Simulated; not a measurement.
## Two states of Cr2NiSeS4

```
CELL_PARAMETERS angstrom
0.00086 3.67820 -0.00052
6.38884 0.00149 0.00197
-3.08606 1.83922 -5.99351
ATOMIC_POSITIONS crystal
Ni 0.50742 0.47978 0.97603
Cr 0.24234 0.77556 0.54416
Cr 0.71948 0.20674 0.48508
S 0.84249 0.48891 0.26216
S 0.13627 0.53416 0.71734
S 0.41407 0.93066 0.18610
S 0.64214 0.04649 0.74348
Se 0.01039 0.95611 0.97498
```

Method: r2SCAN, with U_eff = 6.28 eV on Cr d (all-electron-ortho-atomic projectors); PAW, plane waves to 500 eV, 5×3×3 (shifted by 0.5, 0, 0 steps) mesh, fermi-dirac occupations (width 0.1 eV), atoms fixed. The cell carries a charge of +1 e on a uniform background.

State A: Ni1 along (-0.44, 0.26, -0.86), Cr2 along (0.44, -0.26, 0.86), Cr3 along (-0.44, 0.26, -0.86) (spinors with spin-orbit coupling). State B: Ni1 along (-0.14, -0.64, 0.75), Cr2 along (-0.14, -0.64, 0.75), Cr3 along (-0.14, -0.64, 0.75) (spinors with spin-orbit coupling).

Q: Compare the two self-consistent states.

A: State A is lower by 17.9 meV an atom at zero smearing; in free energy at this smearing B lies +16.4 meV an atom from A.

```json
{"state": "A", "free energy (meV/atom)": "0.0", "largest moment in a small sphere (μB)": "3.78", "net moment (μB/cell)": "2.91", "gap on mesh (eV)": "metal", "pressure (GPa)": "n/a", "largest force (eV/Å)": "3.41"}
{"state": "B", "free energy (meV/atom)": "16.4", "largest moment in a small sphere (μB)": "3.80", "net moment (μB/cell)": "10.67", "gap on mesh (eV)": "metal", "pressure (GPa)": "n/a", "largest force (eV/Å)": "3.55"}
```

Origin: a cell with a point defect, so it need not be a known compound. Caveats: another magnetic order, which this cell may not hold, can open a gap; the k mesh is coarse if the cell is a metal; atoms or cell far from equilibrium; charged cell with a uniform background.

Run times: of two timed runs behind this (inputs of 8 atoms), the shorter took 2.3 min of wall time and the longer 3 min, on 4 threads (processor not recorded). The program was a development build.
